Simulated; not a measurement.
# EuAs: levels along high-symmetry lines

```xyz
2
Lattice="0.0000 3.3591 3.3591 3.3591 0.0000 3.3591 3.3591 3.3591 0.0000" Properties=species:S:1:pos:R:3 pbc="T T T"
Eu    0.0000    0.0000    0.0000
As    1.6795    1.6795    1.6795
```

Atom numbers follow the list: Eu1, As2.

Conventional cell: a = 6.718 Å, b = 6.718 Å, c = 6.718 Å, α = 90.00°, β = 90.00°, γ = 90.00°. Eu (atom 1) is surrounded by 4 As at 2.91 Å. Around As (atom 2) lie 4 Eu at 2.91 Å.

The structure comes from a relaxation in the same program, started in the zincblende type, and has space group F-43m. Whether it is a known phase or the ground state wasn't checked.

Where the f shell is localised, expect the real compound to differ from this run without U.

Other magnetic orders may lie lower; this is the state that the run reached.

No spin–orbit coupling, which matters for the heavy atoms here.

Theory: DFT, PBE, all-electron LAPW, scalar-relativistic.

Numerical set-up: a Γ-centred 9×9×9 k mesh, Fermi–Dirac smearing of 0.05 eV, basis error target 1 meV/atom, spin-polarised from start moments Eu1 7 μB, ending with a cell moment of 6.02 μB.

Points in fractions of the reciprocal vectors of this cell: Γ (0, 0, 0), X (-0.5, -0.5, 0), U (-0.375, -0.375, 0.25), K (-0.375, 0, 0.375), L (0, 0, 0.5), W (-0.5, -0.25, 0.25). The path joins them by straight lines in the order Γ–X–U–K–Γ–L–W–X; legs that retrace an earlier one aren't tabulated. Energies are in eV from the Fermi level.

(1) Metal or insulator at this level of theory?

(2) Tabulate bands 27 to 34 of the spin-up channel, counted from the lowest band of the run, along the path.

Answers

(1) No gap opens: metallic or semimetallic.

(2) 
```tsv
k (1/Å)	point	band 27	band 28	band 29	band 30	band 31	band 32	band 33	band 34
0.00	Γ	-0.31	-0.31	-0.31	-0.17	-0.17	-0.17	2.28	3.50
0.23		-0.33	-0.33	-0.32	-0.26	-0.13	-0.13	2.95	3.16
0.47		-0.35	-0.35	-0.33	-0.32	0.01	0.01	2.39	3.93
0.70		-0.37	-0.37	-0.35	-0.34	0.22	0.22	1.91	4.09
0.94	X	-0.37	-0.36	-0.36	-0.35	0.34	0.34	1.80	3.46
1.02		-0.37	-0.36	-0.35	-0.35	0.31	0.33	1.80	3.45
1.10		-0.37	-0.36	-0.35	-0.35	0.22	0.31	1.81	3.45
1.18		-0.37	-0.37	-0.35	-0.35	0.10	0.28	1.86	3.51
1.27	U	-0.37	-0.36	-0.35	-0.35	-0.02	0.24	1.96	3.64
1.41		-0.37	-0.36	-0.35	-0.35	-0.09	0.24	2.02	3.46
1.55		-0.38	-0.36	-0.35	-0.34	-0.12	0.25	2.04	3.37
1.70		-0.37	-0.36	-0.35	-0.35	-0.09	0.24	2.02	3.46
1.84	K	-0.37	-0.36	-0.35	-0.35	-0.02	0.24	1.96	3.64
2.09		-0.38	-0.35	-0.33	-0.32	-0.21	0.11	2.77	3.23
2.33		-0.36	-0.34	-0.32	-0.32	-0.14	0.00	3.03	3.67
2.58		-0.33	-0.33	-0.31	-0.27	-0.13	-0.12	3.04	3.26
2.83	Γ	-0.31	-0.31	-0.31	-0.17	-0.17	-0.17	2.28	3.50
3.03		-0.33	-0.33	-0.31	-0.26	-0.14	-0.14	2.81	3.41
3.24		-0.34	-0.34	-0.33	-0.31	-0.07	-0.07	3.36	3.36
3.44		-0.37	-0.35	-0.35	-0.31	-0.04	-0.04	3.58	3.58
3.64	L	-0.37	-0.35	-0.35	-0.31	-0.04	-0.04	3.54	3.86
3.81		-0.37	-0.35	-0.34	-0.32	-0.09	0.00	3.22	3.71
3.97		-0.38	-0.36	-0.34	-0.33	-0.16	0.11	2.58	3.50
4.14		-0.38	-0.36	-0.35	-0.34	-0.12	0.25	2.04	3.37
4.30	W	-0.37	-0.37	-0.36	-0.35	-0.07	0.31	1.82	3.33
4.42		-0.37	-0.37	-0.36	-0.35	-0.03	0.32	1.82	3.34
4.54		-0.37	-0.36	-0.36	-0.35	0.10	0.33	1.81	3.38
4.65		-0.37	-0.36	-0.36	-0.35	0.27	0.33	1.80	3.43
4.77	X	-0.37	-0.36	-0.36	-0.35	0.34	0.34	1.80	3.46
```

Time and hardware: the run behind this (2 atoms in its input) took 1.7 min of wall time on one thread (processor not recorded). The program was a development build.
